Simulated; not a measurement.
Structures of AlGaAsN: which is lowest?

Plane-wave DFT with scalar-relativistic PAW potentials, cutoff 420 eV, Γ-centred meshes chosen by cell and gap, Gaussian smearing with energies taken to zero width. Every cell was relaxed (cell and atoms) in a run of its own, within the symmetry of its start. Functional: PBE.

Relaxed structures (starts from databases or built by putting these elements on another compound's sites):
A. Pmm2, 4 atoms in the computed cell, a = 3.538 Å, b = 3.669 Å, c = 5.099 Å; sites (symmetry × multiplicity) Al mm2 × 1, Ga mm2 × 1, As mm2 × 1, N mm2 × 1; start: built
B. R3m, 4 atoms in the computed cell, a = 3.620 Å, c = 18.070 Å; sites (symmetry × multiplicity) Al 3m × 3, Ga 3m × 3, As 3m × 3, N 3m × 3; start: built

**Question.** Rank them by energy. Could pressure change the order?

**Answer.**
| structure | group | E − E(lowest) (meV/atom) | V (Å³/atom) | gap on mesh (eV) |
| --- | --- | --- | --- | --- |
| A | Pmm2 | 0.0 | 16.55 | 0.00 |
| B | R3m | 102 | 17.09 | 0.00 |

A is lowest, 102 meV/atom under B. The lowest is also the densest of these, so pressure wouldn't bring one of the others in at first order. Other structures may lie lower than all of these, and vibrations aren't counted.

Run times: of two timed runs behind this (PBE cell relaxation; inputs of 4 atoms), the shorter took 57 s of wall time and the longer 1.8 min, on 2 threads of Intel Xeon Platinum 8375C (Ice Lake). The hosts were shared, so the times are rough. The program was a development build.
